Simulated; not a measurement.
All numbers below come from an electronic-structure code, DFT PBE, scalar-relativistic, plane waves, PAW. Settings: cutoff 420 eV, Γ-centred meshes spaced at most about 0.3 Å⁻¹ (2π included), Gaussian smearing. No spin polarisation.

Energies over the elements count from the elements' standard structures at the same level (O₂ as a molecule), with no fitted energy shifts. The references include grey tin.

All energies are static (0 K, no zero-point motion). Only the structures computed here compete, so a lower one can exist. Kohn–Sham gaps at this level usually fall short of measured ones.

A search for La2SnO5 gave 4 distinct relaxed structures. Coordination counts O atoms around La and Sn (those within 1.25 times the shortest such distance or 1.15 times the sum of covalent radii, 1.27 where that leaves under three; a plus sign parts nearer from farther groups). Cells relaxed within their symmetry can be saddle points.

Problem. Which structure of La2SnO5 came out lowest?

Solution. The one with space group Pbam (No. 55), reached from: a cell proposed by chemical analogy. It has a = 6.659 Å, b = 9.780 Å, c = 3.416 Å, 13.9 Å³/atom, a gap of 2.11 eV on the mesh. La is surrounded by 2 O at 2.40 Å, 6 O at 2.59–2.73 Å, 1 O at 3.00 Å, 3 La at 3.37–3.42 Å, 4 Sn at 3.69–3.79 Å and 2 La at 3.70 Å; around Sn lie 6 O at 2.10–2.17 Å, 2 O at 3.33 Å, 2 Sn at 3.42 Å and 8 La at 3.69–3.79 Å; O on a site of symmetry m has 2 Sn at 2.17 Å, 2 La at 2.62–2.73 Å, 1 O at 2.69 Å, 4 O at 2.88–2.94 Å, 1 La at 3.00 Å and 4 O at 3.11 Å; around O on a second site of symmetry m lie 1 Sn at 2.10 Å and 4 La at 2.59–2.62 Å; 1 more site not described. Its energy over the elements is −2.718 eV/atom. Whether it is stable depends on the other phases of the system, which aren't compared here. An observed structure of this formula, if there is one, may be missing.

```xyz
16
Lattice="6.6587 0.0000 0.0000 0.0000 9.7802 0.0000 0.0000 0.0000 3.4160" Properties=species:S:1:pos:R:3 pbc="T T T"
La    3.7057    8.1377    1.7080
La    2.9530    1.6425    1.7080
La    6.2823    3.2476    1.7080
La    0.3764    6.5326    1.7080
Sn    0.0000    0.0000    0.0000
Sn    3.3294    4.8901    0.0000
O     5.5319    0.7355    1.7080
O     1.1268    9.0447    1.7080
O     0.9819    1.8594    0.0000
O     5.6768    7.9208    0.0000
O     3.3294    0.0000    0.0000
O     4.4562    5.6257    1.7080
O     2.2025    4.1546    1.7080
O     2.3475    6.7495    0.0000
O     4.3112    3.0307    0.0000
O     0.0000    4.8901    0.0000
```

Problem. How much higher is the Cmcm structure with 17.9 Å³/atom and coordination La 6, Sn 6 (reached from: a cell proposed by chemical analogy)?

Solution. 20 meV/atom. Its gap on the mesh is 2.85 eV.

Problem. How much higher is the I4mm structure with 16.2 Å³/atom and coordination La 4+4, Sn 5 (reached from: a cell proposed by chemical analogy)?

Solution. 30 meV/atom. Its gap on the mesh is 0.82 eV.

Some candidate types were left out of the draw beforehand, so a known form may be missing.
